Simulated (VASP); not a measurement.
# InGaAs2: band structure with PBEsol

Crystal: InGaAs2.

```xyz
4
Lattice="0.0000 -2.9643 -2.9643 -2.9643 0.0000 -2.9643 2.9643 2.9643 -5.9287" Properties=species:S:1:pos:R:3 pbc="T T T"
In    0.0000    0.0000   -5.9287
Ga    0.0000    0.0000    0.0000
As   -1.4822   -1.4822   -7.4108
As    1.4822    1.4822   -7.4108
```

The cell comes from a database or a generator and needn't be the stable form of this composition.

```yaml
Program: VASP 6.6.1
Task: band structure
Functional: PBEsol
Potentials_or_basis: VASP PAW PBE potentials, release 64 (In_d, Ga_d, As)
Cutoff: 520 eV
k_mesh: 9 × 9 × 9
Occupations: gaussian, width 0.02 eV
Spin: no spin polarisation
Further_INCAR_settings: ALGO = Fast; EDIFF = 1e-07
```

| Quantity | Value |
| --- | --- |
| Pressure | -0.7 GPa |
| Largest force | 1.067 eV/Å |
| Band gap along the path | none (metal or under the smearing width) |

Forces on the atoms (eV/Å):
```
In  -0.068 -0.068  0.068
Ga   0.062  0.062 -0.062
As  -0.610 -0.610  0.610
As   0.616  0.616 -0.616
```

Levels at the corners of the path, in eV from the Fermi level:
```tsv
point	band 14	band 15	band 16	band 17	band 18	band 19	band 20	band 21	band 22
Γ	-1.04	-1.04	-0.38	-0.02	0.00	0.00	0.90	3.68	3.69
L	-5.64	-2.91	-2.86	-1.87	-1.79	1.89	2.36	3.95	4.55
L	-5.64	-2.91	-2.86	-1.87	-1.79	1.89	2.36	3.95	4.55
B1	-5.79	-3.38	-3.29	-1.93	-1.89	2.17	2.56	4.62	5.03
B	-5.79	-3.38	-3.29	-1.93	-1.89	2.17	2.56	4.62	5.03
Z	-3.81	-0.71	-0.71	-0.51	-0.51	0.78	1.48	4.24	4.24
Z	-3.81	-0.71	-0.71	-0.51	-0.51	0.78	1.48	4.24	4.24
Γ	-1.04	-1.04	-0.38	-0.02	0.00	0.00	0.90	3.68	3.69
Γ	-1.04	-1.04	-0.38	-0.02	0.00	0.00	0.90	3.68	3.71
X	-5.78	-3.53	-3.19	-2.06	-1.83	2.06	3.17	4.07	5.05
Q	-5.78	-3.53	-3.19	-2.06	-1.83	2.06	3.17	4.07	5.05
F	-5.99	-2.41	-2.41	-1.03	-1.03	0.67	1.45	1.88	4.56
F	-5.99	-2.41	-2.41	-1.03	-1.03	0.67	1.45	1.88	4.55
P1	-5.88	-2.48	-2.32	-1.72	-1.16	1.27	1.64	2.18	4.32
P1	-5.88	-2.48	-2.32	-1.72	-1.16	1.27	1.64	2.18	4.32
Z	-3.81	-0.71	-0.71	-0.51	-0.51	0.78	1.48	4.24	4.24
L	-5.64	-2.91	-2.86	-1.87	-1.79	1.89	2.36	3.95	4.55
P	-5.88	-2.48	-2.32	-1.72	-1.16	1.27	1.64	2.18	4.32
```

Wall time 5.8 min on 1 thread of AMD EPYC 9R14 (Zen 4), on a shared host, peak memory 0.45 GiB.

Caveat: the PAW data sets were made with another functional, which shifts forces and pressure a little; spin-orbit coupling is left out, which moves the levels of the heavy elements.
